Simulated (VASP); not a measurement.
# BeSe (P6_3/mmc) in VASP: notebook

The runs below take BeSe through single point, relaxation of cell and atoms, with PBE, r2SCAN.

Everything below comes from runs of VASP 6.6.1. Logs are shortened: lines on timing, memory, paths and dates and some standing lists are left out, and cuts for length are marked.

## 1. The structure

The structure is hexagonal, space group P6_3/mmc (No. 194). The conventional cell has a = 3.674 Å, b = 3.674 Å, c = 7.989 Å, α = 90.00°, β = 90.00°, γ = 120.00°. Around Be (site symmetry -6m2) lie 3 Se at 2.12 Å. Se (site symmetry -6m2) is surrounded by 3 Be at 2.12 Å.

The cell was built by a generator and needn't be a form met in nature.

## 2. Single point, PBE

The input, INCAR:

```
SYSTEM = BeSe
ALGO = Normal
EDIFF = 1E-7
ENCUT = 520
GGA = PE
ISIF = 2
ISMEAR = -1
LASPH = .True.
LCHARG = .True.
LELF = .True.
LREAL = .False.
LVHAR = .True.
LWAVE = .False.
NBANDS = 16
NELM = 100
PREC = Accurate
SIGMA = 0.02
```

The input, KPOINTS:

```
k-points
0
Gamma
  12 12 6
  0 0 0
```

The input, POSCAR:

```
BeSe
1.0
    3.6740313866      0.0000000000      0.0000000000
   -1.8370156933      3.1818045151      0.0000000000
    0.0000000000      0.0000000000      7.9891357271
Be Se
2 2
Direct
    0.3333333333      0.6666666667      0.2500000000
    0.6666666667      0.3333333333      0.7500000000
    0.6666666667      0.3333333333      0.2500000000
    0.3333333333      0.6666666667      0.7500000000
```

Potentials or basis: VASP PAW PBE potentials, release 64 (Be, Se).

Run with:

```sh
> cat potpaw_PBE.64/Be/POTCAR potpaw_PBE.64/Se/POTCAR > POTCAR
> mpirun -np 1 vasp_std > vasp.out
```

OUTCAR:

```text
SYSTEM = BeSe
   EDIFF = 1E-7
   ENCUT = 520
   GGA = PE
   ISIF = 2
   ISMEAR = -1
   LASPH = .True.
   LREAL = .False.
   NELM = 100
   PREC = Accurate

 ion  position               nearest neighbor table
   1  0.333  0.667  0.250-   3 2.12   3 2.12   3 2.12
   2  0.667  0.333  0.750-   4 2.12   4 2.12   4 2.12
   3  0.667  0.333  0.250-   1 2.12   1 2.12   1 2.12
   4  0.333  0.667  0.750-   2 2.12   2 2.12   2 2.12

  LATTYP: Found a hexagonal cell.
 ALAT       =     3.6740313866
 C/A-ratio  =     2.1744876095

  Lattice vectors:

 A1 = (   3.6740313866,   0.0000000000,   0.0000000000)
 A2 = (  -1.8370156933,   3.1818045151,   0.0000000000)
 A3 = (   0.0000000000,   0.0000000000,   7.9891357271)

Analysis of symmetry for initial positions (statically):
=====================================================================
 Subroutine PRICEL returns:
 Original cell was already a primitive cell.

 Routine SETGRP: Setting up the symmetry group for a
 hexagonal supercell.

 Subroutine GETGRP returns: Found 24 space group operations
 (whereof 12 operations were pure point group operations)
 out of a pool of 24 trial point group operations.

The static configuration has the point symmetry D_3d.
 The point group associated with its full space group is D_6h.

Analysis of symmetry for dynamics (positions and initial velocities):
=====================================================================
 Subroutine PRICEL returns:
 Original cell was already a primitive cell.

 Routine SETGRP: Setting up the symmetry group for a
 hexagonal supercell.

 Subroutine GETGRP returns: Found 24 space group operations
 (whereof 12 operations were pure point group operations)
 out of a pool of 24 trial point group operations.

The dynamic configuration has the point symmetry D_3d.
 The point group associated with its full space group is D_6h.

 Subroutine INISYM returns: Found 24 space group operations
 (whereof 12 operations are pure point group operations),
 and found     1 'primitive' translations

----------------------------------------------------------------------------------------

                                     Primitive cell

  volume of cell :      93.3934

  direct lattice vectors                    reciprocal lattice vectors
     3.674031387  0.000000000  0.000000000     0.272180582  0.157143532  0.000000000
    -1.837015693  3.181804515  0.000000000     0.000000000  0.314287064  0.000000000
     0.000000000  0.000000000  7.989135727     0.000000000  0.000000000  0.125169985

  length of vectors
     3.674031387  3.674031387  7.989135727     0.314287064  0.314287064  0.125169985

  position of ions in fractional coordinates (direct lattice)
     0.333333333  0.666666667  0.250000000
     0.666666667  0.333333333  0.750000000
     0.666666667  0.333333333  0.250000000
     0.333333333  0.666666667  0.750000000

  ion indices of the primitive-cell ions
   primitive index   ion index
                 1           1
                 2           2
                 3           3
                 4           4

----------------------------------------------------------------------------------------

 KPOINTS: k-points

Automatic generation of k-mesh.
 Grid dimensions read from file:
 generate k-points for:   12   12    6

 Generating k-lattice:

  Cartesian coordinates                     Fractional coordinates (reciprocal lattice)
     0.022681715  0.013095294  0.000000000     0.083333333  0.000000000  0.000000000
     0.000000000  0.026190589  0.000000000     0.000000000  0.083333333  0.000000000
     0.000000000  0.000000000  0.020861664     0.000000000  0.000000000  0.166666667

  Length of vectors
     0.026190589  0.026190589  0.020861664

  Shift w.r.t. Gamma in fractional coordinates (k-lattice)
     0.000000000  0.000000000  0.000000000

 Subroutine IBZKPT returns following result:
 ===========================================

 Found     76 irreducible k-points:

 Following reciprocal coordinates:
            Coordinates               Weight
  0.000000  0.000000  0.000000      1.000000
  0.083333  0.000000  0.000000      6.000000
  0.166667  0.000000  0.000000      6.000000
  0.250000  0.000000  0.000000      6.000000
  0.333333  0.000000  0.000000      6.000000
  0.416667  0.000000  0.000000      6.000000
[... 16 lines left out ...]
  0.250000  0.000000  0.166667     12.000000
  0.333333  0.000000  0.166667     12.000000
 [... further k-points ...]
   k-points           NKPTS =     76   k-points in BZ     NKDIM =     76   number of bands    NBANDS=     16
   number of dos      NEDOS =    301   number of ions     NIONS =      4
   total plane-waves  NPLWV =  47040
   dimension x,y,z NGX =    28 NGY =   28 NGZ =   60
   dimension x,y,z NGXF=    56 NGYF=   56 NGZF=  120
   ions per type =               2   2
   NGX,Y,Z   is equivalent  to a cutoff of  12.67, 12.67, 12.49 a.u.
   NGXF,Y,Z  is equivalent  to a cutoff of  25.34, 25.34, 24.97 a.u.
 SYSTEM =  BeSe
   PREC   = accura    normal or accurate (medium, high low for compatibility)
   ISTART =      0    job   : 0-new  1-cont  2-samecut
   ICHARG =      2    charge: 1-file 2-atom 10-const
   ISPIN  =      1    spin polarized calculation?
   LNONCOLLINEAR =      F non collinear calculations
   LSORBIT =      F    spin-orbit coupling
   LASPH  =      T    aspherical Exc in radial PAW
   ENCUT  =  520.0 eV  38.22 Ry    6.18 a.u.   6.83  6.83 14.85*2*pi/ulx,y,z
   NELM   =    100;   NELMIN=  2; NELMDL= -5     # of ELM steps
   EDIFF  = 0.1E-06   stopping-criterion for ELM
   LREAL  =      F    real-space projection
   EDIFFG = 0.1E-05   stopping-criterion for IOM
   NSW    =      0    number of steps for IOM
   IBRION =     -1    ionic relax: 0-MD 1-quasi-New 2-CG
   NFREE  =      0    steps in history (QN), initial steepest desc. (CG)
   ISIF   =      2    stress and relaxation
   ISYM   =      2    0-nonsym 1-usesym 2-fastsym
   POTIM  = 0.5000    time-step for ionic-motion
   TEBEG  =    0.0;   TEEND  =   0.0 temperature during run
   PSTRESS=    0.0 pullay stress
   NELECT =      16.0000    total number of electrons
   NUPDOWN=      -1.0000    fix difference up-down
   EMIN   =  10.00;   EMAX   =-10.00  energy-range for DOS
   EFERMI =   0.00;   METHOD = LEGACY
   ISMEAR =    -1;   SIGMA  =   0.02  broadening in eV -4-tet -1-fermi 0-gaus
   EFERMI_NEDOS =   21; number of points for ismear=-14 and -15
   IALGO  =     38    algorithm
   IMIX   =      4    mixing-type and parameters
     AMIX     =   0.40;   BMIX     =  1.00
     AMIX_MAG =   1.60;   BMIX_MAG =  1.00
  volume/ion in A,a.u.               =      23.35       157.56
  Fermi-wavevector in a.u.,A,eV,Ry     =   0.909235  1.718205 11.248047  0.826708
  Thomas-Fermi vector in A             =   2.033255
   LORBIT       =      0    0 simple, 1 ext, 2 COOP (PROOUT), +10 PAW based schemes
   GGA     = PE    functional components
   LHFCALC =     F    Hartree Fock is set to
   AEXX    =    0.0000 exact exchange contribution
   IVDW    =     0    specifies the selected vdW correction
   LEPSILON=     F    determine dielectric tensor
   LRPA    =     F    only Hartree local field effects (RPA)
 non-spin polarized calculation
  energy-cutoff  :      520.00
  volume of cell :       93.39
 maximum number of plane-waves:      2536
 NGX is ok and might be reduce to    28
   NGX = 13   NGY = 13   NGZ = 29

 number of electron      15.9999998 magnetization

 Free energy of the ion-electron system (eV)
  ---------------------------------------------------
  ext. energy  EPLUGINS =         0.00000000
  ---------------------------------------------------
  free energy    TOTEN  =       -16.86573385 eV

  energy without entropy =      -16.86573385  energy(sigma->0) =      -16.86573385

 E-fermi :   0.8768     XC(G=0):  -7.9032

 val. band max:        0.4644525835   @ k =   0.2500   0.2500   0.0000
 cond. band min:       4.0198750111   @ k =   0.5000   0.0000   0.3333
 fundamental gap:      3.5554224276
 Fermi energy:         0.8767821142

 k-point     1 :       0.0000    0.0000    0.0000
  band No.  band energies     occupation
      1     -12.1034      2.00000
      2     -11.9193      2.00000
      3      -2.4482      2.00000
      4      -0.5675      2.00000
      5      -0.2188      2.00000
      6      -0.2188      2.00000
[... 8 lines left out ...]
     15       7.4052      0.00000
     16       8.7220      0.00000

 k-point     2 :       0.0833    0.0000    0.0000
  band No.  band energies     occupation
      1     -12.0541      2.00000
      2     -11.8735      2.00000
      3      -2.3655      2.00000
      4      -0.6154      2.00000
      5      -0.5267      2.00000
      6      -0.5024      2.00000
[... 8 lines left out ...]
     15       7.6927      0.00000
     16       8.2765      0.00000

 k-point     3 :       0.1667    0.0000    0.0000
  band No.  band energies     occupation
      1     -11.9131      2.00000
      2     -11.7434      2.00000
      3      -2.1216      2.00000
      4      -1.5157      2.00000
      5      -1.4283      2.00000
      6      -0.6712      2.00000
[... 8 lines left out ...]
     15       7.7508      0.00000
     16       8.0405      0.00000

 k-point     4 :       0.2500    0.0000    0.0000
  band No.  band energies     occupation
      1     -11.7023      2.00000
      2     -11.5522      2.00000
      3      -2.5150      2.00000
      4      -2.4174      2.00000
      5      -1.7314      2.00000
      6      -1.0402      2.00000
[... 8 lines left out ...]
     15       8.8010      0.00000
     16       9.0133      0.00000
[... 324 lines left out ...]
 k-point    22 :       0.1667    0.0000    0.1667
  band No.  band energies     occupation
      1     -11.9022      2.00000
      2     -11.7553      2.00000
      3      -2.0416      2.00000
      4      -1.4985      2.00000
      5      -1.4421      2.00000
      6      -0.6634      2.00000
[... 8 lines left out ...]
     15       7.7347      0.00000
     16       7.9178      0.00000

 k-point    23 :       0.2500    0.0000    0.1667
  band No.  band energies     occupation
      1     -11.6926      2.00000
      2     -11.5626      2.00000
      3      -2.5189      2.00000
      4      -2.4309      2.00000
      5      -1.6281      2.00000
      6      -1.0317      2.00000
[... 8 lines left out ...]
     15       8.8135      0.00000
     16       8.9970      0.00000

 k-point    24 :       0.3333    0.0000    0.1667
  band No.  band energies     occupation
      1     -11.4558      2.00000
      2     -11.3516      2.00000
      3      -3.3784      2.00000
      4      -3.2860      2.00000
      5      -1.3472      2.00000
      6      -1.2283      2.00000
[... 8 lines left out ...]
     15      10.3413      0.00000
     16      10.5134      0.00000

 [... further k-points ...]
[... 5 lines left out ...]
  --------------------------------------------------------------------------------------
  -------------------------------------------------------------------------------------
  Total        0.1184406      0.1184406      0.0143982      0.0000000      0.0000000      0.0000000
  in kB        2.0318661      2.0318661      0.2470028      0.0000000      0.0000000      0.0000000
  external PRESSURE =       1.4369117 kB  Pullay stress =       0.0000000 kB

 VOLUME and BASIS-vectors are now :
 -----------------------------------------------------------------------------
  energy-cutoff  :      520.00
  volume of cell :       93.39
      direct lattice vectors                 reciprocal lattice vectors
     3.674031387  0.000000000  0.000000000     0.272180582  0.157143532  0.000000000
    -1.837015693  3.181804515  0.000000000     0.000000000  0.314287064  0.000000000
     0.000000000  0.000000000  7.989135727     0.000000000  0.000000000  0.125169985

 POSITION                                       TOTAL-FORCE (eV/Angst)
 -----------------------------------------------------------------------------------
     -0.00000      2.12120      1.99728         0.000000      0.000000      0.000000
      1.83702      1.06060      5.99185        -0.000000     -0.000000      0.000000
      1.83702      1.06060      1.99728         0.000000     -0.000000      0.000000
     -0.00000      2.12120      5.99185        -0.000000      0.000000      0.000000
 -----------------------------------------------------------------------------------
    total drift:                                0.000000     -0.000000      0.000000

  FREE ENERGIE OF THE ION-ELECTRON SYSTEM (eV)
  ---------------------------------------------------
  free  energy   TOTEN  =       -16.8657338543 eV

  energy  without entropy=      -16.8657338542  energy(sigma->0) =      -16.86573385
```

It took 55 s on 1 thread of Intel Xeon 6975P-C (Granite Rapids), shared host; peak memory 0.26 GiB.

Results:

* Free energy: -16.8657 eV
* Pressure: 0.1 GPa
* Band gap on the k mesh: 3.56 eV, indirect (least direct gap 3.69 eV)

Levels at points of the mesh, in eV from the valence-band top:
```csv
k point,band 4,band 5,band 6,band 7,band 8,band 9,band 10,band 11,band 12,band 13
"(0.00, 0.00, 0.00)",-1.03,-0.68,-0.68,-0.58,-0.58,3.78,4.95,5.89,5.89,6.11
"(0.50, 0.00, 0.00)",-4.53,-2.10,-1.96,-0.90,-0.08,3.63,4.36,4.59,4.73,8.39
"(0.00, 0.00, 0.50)",-2.13,-0.63,-0.63,-0.63,-0.63,4.77,4.77,5.99,5.99,5.99
"(0.50, 0.00, 0.50)",-4.60,-2.03,-2.03,-0.42,-0.42,3.74,3.74,4.55,4.55,9.72
```

Caveat: this functional lacks dispersion, which binds the layers, so the pressure and a relaxed spacing across them are unreliable.

(Continued in part 2 of 2.)
